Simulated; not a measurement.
The calculation used an electronic-structure code, DFT PBE, scalar-relativistic, plane waves, PAW. All cells share a 420 eV cutoff and Γ-centred k meshes spaced about 0.3 Å⁻¹ or finer (0.25 for metals, 2π included). No spin polarisation.

A search over trial structures of Mg5Te2 gave this relaxed cell.

```yaml
crystal:
  lattice:
    - [4.24267, 0.00000, 0.00000]
    - [-2.12133, 3.67426, 0.00000]
    - [0.00000, 0.00000, 12.38069]
  atoms:
    - { symbol: Mg, position: [0.33333, 0.66667, 0.72262] }
    - { symbol: Mg, position: [0.66667, 0.33333, 0.56759] }
    - { symbol: Mg, position: [0.66667, 0.33333, 0.27738] }
    - { symbol: Mg, position: [0.33333, 0.66667, 0.43241] }
    - { symbol: Mg, position: [0.00000, 0.00000, 0.00000] }
    - { symbol: Te, position: [0.66667, 0.33333, 0.85923] }
    - { symbol: Te, position: [0.33333, 0.66667, 0.14077] }
```

Wave vectors count in units of this cell's reciprocal vectors.

Question: Does it survive phonon and random-displacement tests?

Answer: No. The phonons on a 2×2×1 q mesh of the computed 7-atom cell go imaginary, to 85i cm⁻¹ at q = (0.00, -0.50, 0.00). (Phonon run: 12×12×4 k mesh, Gaussian smearing of 0.10 eV.) With atoms moved at random and symmetry off, it falls by 47 meV/atom into P-1 (No. 2). Conventional cell: a = 4.180 Å, b = 7.348 Å, c = 12.668 Å, α = 97.3°, β = 90.2°, γ = 90.0°. Around Mg on its first site lie 1 Mg at 2.92 Å, 2 Te at 2.97 Å and 5 Mg at 3.37–3.52 Å; around Mg on its second site lie 3 Te at 2.86 Å, 1 Mg at 2.94 Å and 2 Mg at 3.18–3.20 Å; Mg on its third site is surrounded by 9 Mg at 2.92–3.39 Å; around Te on its first site lie 6 Mg at 2.86–3.02 Å; 3 more sites not described.

```
Mg Te
1.0
     4.17994    0.00000    0.00000
    -0.00450    7.34797    0.00000
    -0.04352   -1.61056   12.56470
Mg Te
10 4
Cartesian
  1.0150 6.7954 2.4287
  3.1150 2.1685 3.1977
  3.1261 1.1871 0.4264
  1.0355 3.5347 1.2151
  3.1170 -1.0580 10.1360
  1.0169 3.5689 9.3670
  1.0058 4.5503 12.1383
  3.0964 2.2027 11.3496
  1.0197 1.0905 6.1291
  3.1122 4.6469 6.4356
  3.1086 -0.3599 4.5322
  1.0217 3.5708 4.5526
  1.0233 6.0974 8.0326
  3.1102 2.1666 8.0121
```

Spin–orbit coupling, which can matter for Te, is left out. Phonons of metals hang on the k mesh and the smearing.

Wall times, where recorded: PBE cell relaxation (2 runs, 7 to 14 atoms), 4.2 to 5.1 min each on 1 to 4 threads; PBE phonon run, 21 min on 3 threads. They ran on Intel Xeon at 2.7 GHz. Launch command of the longest: `dft run input.yaml --threads 3 --pin off --max-ram 7680MiB --backend cpu --events-out ev --progress --plain --runs-dir out`. Each time covers all that its run computed. The hosts were shared, and the program was a development build.
